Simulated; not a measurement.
Input

```yaml
crystal:
  lattice:
    - [3.1219409214, 0.0, 0.0]
    - [-1.5609704607, 2.703680147, 0.0]
    - [0.0, 0.0, 10.5085343425]
  atoms:
    - { symbol: Hg, position: [0.0, 1.0, 0.0] }
    - { symbol: Hg, position: [0.0, 1.0, 0.5] }
    - { symbol: Hg, position: [0.3333333333, 0.6666666667, 0.25] }
    - { symbol: Hg, position: [0.6666666667, 0.3333333333, 0.75] }
hamiltonian:
  xc: lda
  pseudopotentials:
    kind: paw
    paw:
      Hg: "pseudopotentials/Hg.paw"
basis:
  ecutwfc: 420
  fft_grid_basis: typed
kpoints:
  mp_grid: { grid: [13, 13, 4], shift: [0, 0, 0] }
magnetization:
  spin_polarized: false
scf:
  occupations: { method: fermi_dirac, width: 0.1 }
  lower_state_search: "off"
output:
  stress: true
  write_density: true
  write_potential: true
  elf: true
  volumetric_format: npy
```

and its output:

```
Warning: the record states the generating functional pbe (its physics header spells it `PBE`), which answers neither for hamiltonian.xc's functional nor for the lda family's — results may be inconsistent (PPs are generated against a specific XC)
Engine: dft, aarch64-unknown-linux-gnu
Pseudopotentials: kind: paw
Pseudopotential: Hg, paw, valence charge 20, recommended cutoff 420 eV (normal) 
Functional definition: SPW92
  exchange = slater_x
  correlation = pw_c
Crystal: 4 atoms, lattice volume = 88.700 Å³
Basis set: ecut = 420 eV, 1739 PW (Γ)
Bands: 48, of which v1, the nominal top of the filled ones, is band 40 counted from 1 (39 counted from 0)
Symmetry: 24 space group operations
Space group: P63/mmc (ITA 194), of the structure as read, at distance tolerance 4.5e-5 Å
k-points: 63 of 676
Non-local potential: Hg, projectors of the file, l = 0: 3, l = 1: 2, l = 2: 2, l = 3: 1
PAW form: soft (Blöchl's): semilocal exchange-correlation on the pseudo side does not see the compensation charge
PAW frozen core: Hg, regenerated for the run's functional, and the local potential with it (the file was generated under x = pbe(κ = 0.804, μ = 0.2195149727645171), c = pbe(β = 0.06672455060314922))
PAW one-centre angular grid: Hg, 590 points (default); XC on 64 Gauss nodes
Initial density: superposition of atomic densities (neutral atoms: chi_scale 0, normalization atom), corrected by the library's trained network
Initial wavefunctions: pseudopotential atomic-orbital guess
Functional: x = slater, c = lda
SCF iter   1: F=—  HF=-54089.621870 eV  |F-HF|=—  |Δ(HF+E_count)|=         —  Δρ=5.84e-3  dr2=1.52e-2  ethr=1.77e-3  ⟨swp⟩=6.7  Hψ=10514  notcnv=0  defer=28
SCF iter   2: F=—  HF=-54089.619319 eV  |F-HF|=—  |Δ(HF+E_count)|=   2.55e-3  Δρ=2.89e-3  dr2=2.60e-3  ethr=1.90e-5  ⟨swp⟩=2.3  Hψ=4804  notcnv=0  defer=38
SCF iter   3: F=—  HF=-54089.618628 eV  |F-HF|=—  |Δ(HF+E_count)|=   6.92e-4  Δρ=6.44e-4  dr2=1.16e-4  ethr=3.24e-6  ⟨swp⟩=2.1  Hψ=4216  notcnv=0  defer=38
SCF iter   4: F=—  HF=-54089.618633 eV  |F-HF|=—  |Δ(HF+E_count)|=   4.94e-6  Δρ=8.12e-5  dr2=7.68e-6  ethr=1.45e-7  ⟨swp⟩=1.9  Hψ=4870  notcnv=0  defer=38
SCF iter   5: F=—  HF=-54089.618634 eV  |F-HF|=—  |Δ(HF+E_count)|=   1.41e-6  Δρ=3.13e-5  dr2=9.00e-7  ethr=9.60e-9  ⟨swp⟩=2.3  Hψ=4469  notcnv=0  defer=38
SCF iter   6: F=-54089.618634 eV  HF=-54089.618634 eV  |F-HF|=1.73e-8  |Δ(HF+E_count)|=   6.93e-8  Δρ=7.20e-6  dr2=4.32e-8  ethr=1.25e-10  ⟨swp⟩=9.7  Hψ=21081  notcnv=0
SCF 1 converged in 6 iterations: F = -54089.618634 eV  dr2 = 4.32e-8
SCF converged after 6 iterations
Free energy (F): -54089.618634 eV
Harris-Foulkes:  -54089.618634 eV  (|F-HF|=1.73e-8)
Internal energy: -54089.569326 eV  (E = F + TS)
E sigma→0 (E₀):  -54089.593980 eV
Entropy (-TS):   -0.049308 eV (-12.327 meV/atom)
Fermi energy:    15.633215 eV
--- Per-component energies (eV) ---
  E_band       = -1485.033795
  E_kinetic    = 2421.162484
  E_local      = -9603.245618  (includes V_loc(G=0)·N_el)
  E_nonlocal   = 320.707901
  E_hartree    = 4110.650463
  E_xc         = -878.161288
  E_vxc        = -1050.994270  (∫ρ·V_xc dr)
  E_paw        = -38621.727754  (= ΣΔE_a)
  E_vpaw       = -1793.947189  (= ΣTr[D̂ρ^β])
  E_aug_tail   = 0.003405  (compensation charges beyond the density's cutoff)
  E_ewald      = -11841.263289
  E_core_change = 2.304371  (= ΣΔE_core)
  E_smearing   = -0.049308  (= −TS)
  E_closure    = -0.000000  (closes the sum)
  Σ components = -54089.618634   (vs F -54089.618634, Δ=0.00e0)
--- Stress (GPa, compression-positive) ---
        0.061072       0.000000       0.000000
       -0.000000       0.061072       0.000000
        0.000000       0.000000      -0.380647
  P = ⅓ Tr σ = -0.0862 GPa (-0.862 kbar)
--- Band table (eV; the first three rows and the last of 63) ---
  k-point 0: bands = ["-99.3203", "-99.3202", "-99.3037", "-99.3036", "-47.6234", "-47.6079", "-47.5945", "-47.5911", "-47.5911", "-47.5906", "-47.5906", "-47.5789", "-47.5725", "-47.5725", "-47.5720", "-47.5720", "6.0939", "7.2068", "7.2235", "7.3262", "8.4613", "8.5630", "8.5630", "8.5884", "8.5884", "8.6825", "8.6825", "8.7270", "8.7270", "8.8531", "8.8648", "9.2034", "9.2034", "9.4400", "9.4400", "9.5679", "9.5679", "9.8469", "9.8469", "13.6581", "13.9026", "21.9748", "21.9812", "28.3997", "28.4916", "28.9033", "28.9033", "29.2253"]
  k-point 1: bands = ["-99.3202", "-99.3202", "-99.3037", "-99.3036", "-47.6219", "-47.6117", "-47.5910", "-47.5910", "-47.5906", "-47.5906", "-47.5906", "-47.5804", "-47.5724", "-47.5724", "-47.5721", "-47.5721", "6.1927", "6.8720", "7.3374", "7.3521", "8.4532", "8.5208", "8.5761", "8.5761", "8.6026", "8.6026", "8.6658", "8.6658", "8.7064", "8.7064", "9.2313", "9.2313", "9.3821", "9.3821", "9.6268", "9.6367", "9.6367", "9.8180", "9.8180", "12.1546", "15.6015", "19.7270", "24.2801", "28.1909", "28.4672", "28.7296", "29.0062", "29.0062"]
  k-point 2: bands = ["-99.3202", "-99.3202", "-99.3037", "-99.3037", "-47.6176", "-47.6176", "-47.5908", "-47.5908", "-47.5908", "-47.5908", "-47.5847", "-47.5847", "-47.5723", "-47.5723", "-47.5723", "-47.5723", "6.4741", "6.4741", "7.3599", "7.3599", "8.4475", "8.4475", "8.6067", "8.6067", "8.6067", "8.6067", "8.6639", "8.6639", "8.6639", "8.6639", "9.2992", "9.2992", "9.2992", "9.2992", "9.7397", "9.7397", "9.7397", "9.7397", "10.7573", "10.7573", "17.5894", "17.5894", "26.4911", "26.4911", "28.6088", "28.6088", "29.2895", "29.2895"]
  k-point 62: bands = ["-99.3188", "-99.3188", "-99.3022", "-99.3022", "-47.6243", "-47.6243", "-47.6185", "-47.6185", "-47.6104", "-47.6104", "-47.6015", "-47.6015", "-47.5938", "-47.5938", "-47.5875", "-47.5875", "7.9434", "7.9434", "8.1252", "8.1252", "8.3885", "8.3885", "8.4925", "8.4925", "8.7442", "8.7442", "8.8352", "8.8352", "9.1116", "9.1116", "9.3374", "9.3374", "9.7386", "9.7386", "9.8822", "9.8822", "14.3588", "14.3588", "15.4136", "15.4136", "17.1446", "17.1446", "18.1805", "18.1805", "19.8400", "19.8400", "20.3387", "20.3387"]
```

The run behind this (4 atoms in its input) needed 7 s on 2 threads of Arm Neoverse V1. The host was shared, so the time is rough. The program was a development build.
